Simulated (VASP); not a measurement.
# MgSe: density of states with PBE

The system is MgSe.

```
Mg Se
1.0
     3.87336    0.00000    0.00000
    -1.93668    3.35443    0.00000
     0.00000    0.00000    6.44446
Mg Se
2 2
Direct
  0.00000 0.00000 0.00000
  0.00000 0.00000 0.50000
  0.33333 0.66667 0.25000
  0.66667 0.33333 0.75000
```

The cell was built by a generator and needn't be a form met in nature.

| Quantity | Value |
| --- | --- |
| Program | VASP 6.6.1 |
| Task | density of states |
| Functional | PBE |
| Potentials or basis | VASP PAW PBE potentials, release 64 (Mg, Se) |
| Cutoff | 520 eV |
| k mesh | 7 × 7 × 4 |
| Occupations | gaussian, width 0.03 eV |
| Spin | no spin polarisation |
| k mesh for the DOS | 11 × 11 × 6 |
| Occupations for the DOS | tetrahedron |
| Further INCAR settings | ALGO = Normal; EDIFF = 1e-07; NBANDS = 16 |

| Property | Result |
| --- | --- |
| Valence electrons inside the program's atomic spheres | Mg 0.29; Se 3.92 |

Levels at points of the mesh, in eV from the valence-band top:
| k point | band 4 | band 5 | band 6 | band 7 | band 8 | band 9 | band 10 | band 11 | band 12 | band 13 |
| --- | --- | --- | --- | --- | --- | --- | --- | --- | --- | --- |
| (0.00, 0.00, 0.00) | -0.46 | -0.46 | -0.10 | 0.00 | 0.00 | 2.25 | 3.79 | 6.35 | 7.01 | 7.01 |
| (0.00, 0.00, 0.50) | -3.00 | -0.23 | -0.23 | -0.23 | -0.23 | 3.78 | 3.78 | 6.77 | 6.77 | 6.77 |

States per cell in windows of 1 eV (zero at the valence-band top; states under -8 eV left out):
```csv
from (eV),total,Se3_p,Se4_p,Mg1_s,Mg2_s,Mg1_p,Mg2_p
-8.0,0.00,0.00,0.00,0.00,0.00,0.00,0.00
-7.0,0.00,0.00,0.00,0.00,0.00,0.00,0.00
-6.0,0.00,0.00,0.00,0.00,0.00,0.00,0.00
-5.0,1.31,0.19,0.19,0.05,0.05,0.01,0.01
-4.0,2.37,0.38,0.38,0.06,0.06,0.02,0.02
-3.0,2.20,0.42,0.42,0.02,0.02,0.03,0.03
-2.0,3.20,0.72,0.72,0.01,0.01,0.04,0.04
-1.0,2.92,0.76,0.76,0.00,0.00,0.02,0.02
0.0,0.00,0.00,0.00,0.00,0.00,0.00,0.00
1.0,0.00,0.00,0.00,0.00,0.00,0.00,0.00
2.0,0.11,0.00,0.00,0.01,0.01,0.00,0.00
3.0,1.69,0.07,0.07,0.14,0.14,0.02,0.02
4.0,2.21,0.10,0.10,0.10,0.10,0.05,0.05
5.0,2.23,0.10,0.10,0.05,0.05,0.06,0.06
6.0,3.09,0.14,0.14,0.04,0.04,0.12,0.12
7.0,2.67,0.15,0.15,0.02,0.02,0.11,0.11
```

Wall time 44 s on 1 thread of AMD EPYC 9R45 96-Core Processor (Zen 5) (shared host), peak memory 0.21 GiB.
